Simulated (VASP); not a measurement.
## MoS2: relaxation of the atoms with PBE

Slab: MoS2, a slab with vacuum.

```
Mo S
1.0
     3.12840    0.00000    0.00000
    -1.56420    2.73664    0.00000
     0.00000    0.00000   20.00000
Mo S
1 2
Direct
  0.33333 0.66667 0.50000
  0.66667 0.33333 0.57825
  0.66667 0.33333 0.42175
```

| Item | Value |
| --- | --- |
| Program | VASP 6.6.1 |
| Task | relaxation of the atoms |
| Functional | PBE |
| Potentials or basis | VASP PAW PBE potentials, release 64 (Mo_sv, S) |
| Cutoff | 520 eV |
| k mesh | 12 × 12 × 1 |
| Occupations | fermi-dirac, width 0.05 eV |
| Spin | no spin polarisation |
| Further INCAR settings | ALGO = Normal; EDIFF = 1e-06; IBRION = 2; EDIFFG = -0.02; NSW = 40 |

- Energy gained by relaxing: 0.7 meV/atom
- Ionic steps: 4
- Largest force after relaxing: 0.016 eV/Å
- Band gap on the k mesh: 1.83 eV, direct

Forces on the atoms (eV/Å):
```
Mo   0.000  0.016  0.000
S    0.000 -0.008 -0.004
S    0.000 -0.008  0.004
```

The path:
```tsv
step	energy change (eV)	largest force (eV/Å)	pressure (GPa)
1	0.0000	0.2060	1.05
2	-0.0022	0.0349	0.74
3	-0.0022	0.0384	0.73
4	-0.0022	0.0161	0.71
```

Final structure:
```cif
data_structure
_symmetry_space_group_name_H-M 'P 1'
_symmetry_Int_Tables_number 1
_cell_length_a 3.1284
_cell_length_b 3.1521
_cell_length_c 20.0000
_cell_angle_alpha 90.000
_cell_angle_beta 90.000
_cell_angle_gamma 119.751
_cell_volume 171.23
loop_
_atom_site_label
_atom_site_type_symbol
_atom_site_fract_x
_atom_site_fract_y
_atom_site_fract_z
_atom_site_occupancy
Mo1 Mo 0.33362 0.66723 0.50000 1
S1 S 0.66653 0.33305 0.57879 1
S2 S 0.66653 0.33305 0.42121 1
```

Levels at points of the mesh, in eV from the valence-band top:
```
           k point  band 9  band 10  band 11  band 12  band 13  band 14  band 15  band 16  band 17
(0.00, 0.00, 0.00)   -2.48    -1.92    -1.44    -1.38    -0.15     2.82     2.88     3.02     3.11
(0.50, 0.00, 0.00)   -4.13    -3.17    -1.99    -0.91    -0.65     2.38     2.87     3.90     4.34
(0.00, 0.50, 0.00)   -4.14    -3.06    -2.02    -0.81    -0.70     2.38     2.86     3.93     4.38
```

Wall time 66 s on 4 MPI ranks on Intel(R) Xeon(R) 6975P-C (Granite Rapids), on a shared host, peak memory 0.37 GiB a rank.

A hybrid or GW would open this gap; PBE tends to underestimate it.
